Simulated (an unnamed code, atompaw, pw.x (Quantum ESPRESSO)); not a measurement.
**What a changed setting does to a pw.x run (diamond Si)**

Potential: PAW, atompaw 4.2.0.5, PBE; core [Ne], reference 3s2 3p2; waves: 3s (bound): rc 2.15 bohr; 3s channel at 1 Ry: rc 1.35 bohr; 3p (bound): rc 2.15 bohr; 3p channel at 3.1 Ry: rc 2.15 bohr; 3d channel at 0.05 Ry: rc 1.95 bohr; local part: bessel scheme, radius 1.80 bohr; core correction: smooth core density matched at 1.75 bohr; augmentation: besselshape compensation charge, radius 1.85 bohr; PAW radius 2.15 bohr; waves and projectors: custom polynom2 7 10 vanderbiltortho.

The reference run (k-mesh 8³, cutoffs 40/400 Ry, Fermi–Dirac 0.01 Ry, mixing_beta 0.4, conv_thr 1e-9, no spin) gives 0.17 GPa at 20.463 Å³/atom, where all-electron LAPW gives -0.05 GPa. This run, with its own iteration cap, changes electron_maxstep to 4, a wrong or extreme entry chosen on purpose.

```
&control
  calculation='scf', prefix='x', pseudo_dir='./', outdir='./tmp', tstress=.true., disk_io='none'
/
&system
  ibrav=0, nat=2, ntyp=1, ecutwfc=40, ecutrho=400, nbnd=11,
  occupations='smearing', smearing='fd', degauss=0.01
/
&electrons
  conv_thr=1e-09, mixing_beta=0.4, electron_maxstep=4
/
ATOMIC_SPECIES
Si 1.0 Si.UPF
CELL_PARAMETERS angstrom
  0.00000000 2.73520428 2.73520428
  2.73520428 0.00000000 2.73520428
  2.73520428 2.73520428 0.00000000
ATOMIC_POSITIONS crystal
Si 0.0000 0.0000 0.0000
Si 0.2500 0.2500 0.2500
K_POINTS automatic
8 8 8 0 0 0
```

```bash
pw.x < Si.scf.in > Si.scf.out
```

Question: How does the run end?

Answer: It does not reach self-consistency within its iteration cap.

```
Message from routine setup:
     using ibrav=0 with symmetry is DISCOURAGED, use correct ibrav instead
     lattice parameter (alat)  =       7.3098  a.u.
     unit-cell volume          =     276.1823 (a.u.)^3
     number of electrons       =         8.00
     number of Kohn-Sham states=           11
     kinetic-energy cutoff     =      40.0000  Ry
     charge density cutoff     =     400.0000  Ry
     scf convergence threshold =      1.0E-09
     Exchange-correlation= SLA PW PBX PBC
     number of k points=    29  Fermi-Dirac smearing, width (Ry)=  0.0100
     negative rho (up, down):  8.296E-03 0.000E+00
     iteration #  1     ecut=    40.00 Ry     beta= 0.40
     negative rho (up, down):  8.650E-03 0.000E+00
     total energy              =     -93.45365755 Ry
     estimated scf accuracy    <       0.05488279 Ry
     iteration #  2     ecut=    40.00 Ry     beta= 0.40
     negative rho (up, down):  9.210E-03 0.000E+00
     total energy              =     -93.45109960 Ry
     estimated scf accuracy    <       0.01507014 Ry
     iteration #  3     ecut=    40.00 Ry     beta= 0.40
     negative rho (up, down):  9.225E-03 0.000E+00
     total energy              =     -93.45198417 Ry
     estimated scf accuracy    <       0.00030247 Ry
     iteration #  4     ecut=    40.00 Ry     beta= 0.40
     negative rho (up, down):  9.180E-03 0.000E+00
     total energy              =     -93.45200752 Ry
     estimated scf accuracy    <       0.00000273 Ry
     convergence NOT achieved after   4 iterations: stopping
     Message from routine punch:
     Nothing written, as per user request (disk_io='none')
```

The run took about 6.1 s on one core of a shared host (Intel(R) Xeon(R) Platinum 8375C CPU @ 2.90GHz, 128 threads, 992 GiB, load 33).

Quantum ESPRESSO was version 7.5.
